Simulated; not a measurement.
BeF2 and its competing phases

Theory: DFT PBE, scalar-relativistic, plane waves, PAW. All cells share a 420 eV cutoff and Γ-centred k meshes spaced at most about 0.3 Å⁻¹ (about 0.25 or finer for metals, 2π included). No spin polarisation.

Formation energies are uncorrected and refer to the elements' standard structures at the same level (F₂ as a molecule).

All energies are static (0 K, no zero-point motion).

The competitors are the elements and 1 reference phase of this chemical system (from databases or known types: BeF2), relaxed at the same level; other known phases may be missing.

The candidate was reached from: LuNi2 type (Fd-3m).

Space group Fd-3m:1 (No. 227). a = 6.288 Å, b = 6.288 Å, c = 6.288 Å, α = 90.00°, β = 90.00°, γ = 90.00°
```tsv
atom	site	symmetry	x	y	z
Be	8b	-43m	0.2500	0.7500	0.2500
F	16c	.-3m	0.1250	0.1250	0.1250
```

Problem. Is it stable, and against what?

Solution. Not the lowest form: another structure of the same formula lies lower. Its formation energy is 0.045 eV/atom. The lowest competing phase at this composition is this:

| phase | space group | source | share of atoms | ΔE_f (eV/atom) |
| --- | --- | --- | --- | --- |
| BeF2 | P3_121 (No. 152) | Materials Project | 1.0000 | -3.252 |

The candidate lies 3.30 eV/atom above this phase. The candidate matches no cell in the subsets of the Crystallography Open Database and the Materials Project at hand. A phase this far over the hull is unlikely to be made.
